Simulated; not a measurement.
# BaS: a single-point run

Wanted: a converged single-point run for BaS, and a check of what comes out. The structure is shown as the input types it. The cell is built on a prototype (CsCl type) and needn't be the phase found in nature.

Computed with an electronic-structure code (density functional or hybrid calculation with the settings of its input, plane waves (as first typed), unless a step's input says otherwise).

5 further runs of the same task are left out: 1 for a known fault of the program, 4 that didn't finish.

## Step 1: Starting point

It takes space group Pm-3m (No. 221, cubic). Conventional cell: a = 3.834 Å, b = 3.834 Å, c = 3.834 Å, α = 90.00°, β = 90.00°, γ = 90.00°. Ba (site symmetry m-3m) is surrounded by 8 S at 3.32 Å. S (site symmetry m-3m) is surrounded by 8 Ba at 3.32 Å.

Coordinates:

```cif
data_structure
_symmetry_space_group_name_H-M 'Pm-3m'
_symmetry_Int_Tables_number 221
_cell_length_a 3.8338
_cell_length_b 3.8338
_cell_length_c 3.8338
_cell_angle_alpha 90.000
_cell_angle_beta 90.000
_cell_angle_gamma 90.000
_cell_volume 56.35
loop_
_atom_site_label
_atom_site_type_symbol
_atom_site_symmetry_multiplicity
_atom_site_Wyckoff_symbol
_atom_site_fract_x
_atom_site_fract_y
_atom_site_fract_z
_atom_site_occupancy
Ba1 Ba 1 a 0.00000 0.00000 0.00000 1
S1 S 1 b 0.50000 0.50000 0.50000 1
```

## Step 2: Input and run

input.yaml

```yaml
crystal:
  lattice:
    - [3.8337582654, 0.0, 0.0]
    - [0.0, 3.8337582654, 0.0]
    - [0.0, 0.0, 3.8337582654]
  atoms:
    - { symbol: Ba, position: [0.0, 0.0, 0.0] }
    - { symbol: S, position: [0.5, 0.5, 0.5] }
kpoints:
  mp_grid: { grid: [4, 4, 4] }
hamiltonian:
  xc: r2scan
scf:
  occupations: { method: cold, width: 1.5 }
  n_extra_bands: 4
output:
  forces: true
  stress: true
  eigenvalues: true
```

Started as:

```console
$ dft run input.yaml --threads 4 --pin off --max-ram 3686MiB --backend cpu --events-out ev --progress --plain --runs-dir out
```

Q: Will this input give a usable result? If not, why, and what should change?

The program finished normally. That alone doesn't make the input a sound one.

In the input, scf.occupations.method is cold; scf.occupations.width is 1.5. The width is far wider than usual, so occupations near the Fermi level are blurred and the entropy term grows.

To check: delete scf.occupations.width (the default then holds) and set scf.occupations.method to fixed.

Cost: of two timed runs behind this (inputs of 2 atoms), the shorter needed 0.82 s of wall time and the longer 0.91 s, on 4 threads of Arm Neoverse V1. Of these: r2SCAN single point, 0.91 s. The hosts were shared with other jobs. The program was a development build.
